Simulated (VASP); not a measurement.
Crystal: HoS.

```xyz
2
Lattice="0.0000 2.7305 2.7305 2.7305 0.0000 2.7305 2.7305 2.7305 0.0000" Properties=species:S:1:pos:R:3 pbc="T T T"
Ho    2.7305    2.7305    2.7305
S     0.0000    0.0000    0.0000
```

The cell comes from a database or a generator and needn't be the stable form of this composition.

Base run:

* Program: VASP 6.6.1
* Functional: PBEsol
* Potentials or basis: VASP PAW PBE potentials, release 64 (Ho, S)
* Cutoff: 520 eV
* k mesh: 6 × 6 × 6
* Occupations: gaussian, width 0.05 eV
* Spin: collinear spin, ferromagnetic start
* Starting moments: [4.0, 0.0] μB

Its results: pressure 0.7 GPa; site moments Ho +3.41; S -0.00 μB.

Question: The run is repeated on the same cell with these changes: fixed moment from none to 3 μB; hubbard terms from none to Ho f U = 3 eV. What comes out?

Answer: Pressure 2.1 GPa; site moments Ho +3.40; S -0.01 μB.

Caveats: the magnetic or orbital state may not be the lowest; the PAW data sets were made with another functional, which shifts forces and pressure a little; the total moment is fixed, so each spin has its own Fermi level (some runs).

Wall-clock times with 2 atoms in the input: PBEsol+U single point, 33 s; PBEsol single point, 34 s. They ran on one MPI rank of Intel Xeon Platinum 8559C (Emerald Rapids). Launch command: `mpirun -np 1 vasp_std > vasp.out`. The times give a sense of scale, and aren't a controlled comparison. The hosts were shared with other jobs, which can slow a run.
